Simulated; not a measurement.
# Two states of CuF$_{2}$

```
CELL_PARAMETERS angstrom
4.76676 0.00000 0.00000
0.00000 4.76676 0.00000
0.00000 0.00000 3.13344
ATOMIC_POSITIONS crystal
Cu 0.00000 0.00000 0.00000
Cu 0.50000 0.50000 0.50000
F 0.30400 0.30400 0.00000
F 0.69600 0.69600 0.00000
F 0.80400 0.19600 0.50000
F 0.19600 0.80400 0.50000
```

Single point with PBE, with U_eff = 4.28 eV on Cu d (all-electron-ortho-atomic projectors). Cutoff 420 eV, PAW datasets, 5×5×8 Γ-centred k mesh, fermi-dirac filling (width 0.0224 eV).

State A: Cu1 up, Cu2 down (collinear spin). State B: Cu1 up, Cu2 up (collinear spin).

Which state is lower, and how do they differ?

State A is lower by 3.5 meV an atom at zero smearing.

```tsv
state	free energy (meV/atom)	largest moment in a small sphere (μB)	net moment (μB/cell)	gap on mesh (eV)	pressure (GPa)	largest force (eV/Å)
A	0.0	0.78	0.00	1.26	0.2	1.00
B	3.5	0.81	2.00	0.77	0.3	0.97
```

Origin: a known structure type with other elements, at an estimated volume, so it need not be a known compound. Caveats: an odd or shifted mesh can miss the band edges, so this level's true gap may be smaller.

Timing: of two timed runs behind this (inputs of 6 atoms), the shorter needed 88 s of wall time and the longer 1.9 min, on one thread (processor not recorded). The program was a development build.
